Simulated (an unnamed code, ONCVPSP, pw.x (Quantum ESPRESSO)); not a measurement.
Sn: does the ONCV potential hold in the solid?

- Element: Sn (Z = 50)
- Generator: ONCVPSP 4.0.1.1 (patched build)
- Type: optimised norm-conserving Vanderbilt (ONCV)
- Functional: PBE
- Relativity: scalar-relativistic
- Frozen core: [Kr] 4d10
- Valence charge: 4
- Reference configuration: 5s2 5p2
- Partial waves: 5s: rc 1.70 bohr, ncon 5, nbas 8, qcut 3.4 1/bohr, 1 projector; 5p: rc 2.80 bohr, ncon 4, nbas 7, qcut 3.4 1/bohr, 3 projectors, debl 1.5 Ha; d scattering state at 0.03 Ha: rc 2.60 bohr, ncon 3, nbas 8, qcut 3.9 1/bohr, 2 projectors, debl 3.6 Ha
- Local potential: polynomial inside 1.20 bohr (lpopt 5, dvloc0 0 Ha)
- Core correction: none

Atomic tests: cutoffs needed: 52 Ha and 61 Ha (the cutoffs (Ha) at which the residual kinetic energy of the hardest occupied pseudo-wave falls to 1 and 0.1 mHa per electron); ghost test: ghosts flagged at negative energy: s at -151.7 eV; GHOST(+) flagged for p at 80.5 eV, d at 109.6 eV; a true bound ghost makes a file unfit for plane-wave use; largest excitation error: +123 meV (all-electron minus pseudo) for 5s1 5p0, out of 4 test configurations.

Crystal test: diamond Sn in pw.x 7.5, no spin, 8³ k-points, Fermi–Dirac smearing 0.01 Ry, cutoffs 140/560 Ry. The reference is all-electron LAPW (unnamed code) with the same functional, mesh and smearing; V0 and B0 come from Birch–Murnaghan fits to the pressures at five volumes. Errors are pseudo minus all-electron; Δ is the rms difference of the E(V) curves that follow from these fits, minima aligned, over ±6 % about the mean V0. Mesh and smearing are coarse, so the numbers serve the comparison and aren't converged zero-temperature values; the lattice is a test structure that the element need not adopt.

```csv
V (Å³/atom),P all-electron (GPa),P pseudo (GPa)
34.936,2.25,3.95
35.856,1.13,3.35
36.775,0.16,2.58
37.694,-0.67,2.44
38.614,-1.39,1.71
```

All-electron: a0 = 6.661 Å (V0 = 36.95 Å³/atom), B0 = 35.1 GPa.

Pseudopotential: mean pressure error (GPa): +2.51. The pressure does not cross zero within the volumes sampled, so no fit is given. This is a poor potential for the solid. Note: ghosts flagged at negative energy: s at -151.7 eV; GHOST(+) flagged for p at 80.5 eV, d at 109.6 eV. A true bound ghost makes a file unfit for plane-wave use.

Task: At the middle volume, how do free energy and pressure move when the wave cutoff is lowered (ecutrho kept at four times it)?

Result:

```csv
cutoff (Ry),shift of F (meV/atom),shift of P (GPa)
63,+1817.6,-7.15
84,+767.2,-11.74
112,+31.1,-1.45
```

The run at the middle volume (29 k-points, 13 iterations) took about 3.9 min on one core of a shared host (Neoverse-N1, 64 threads, 124 GiB, load 57).
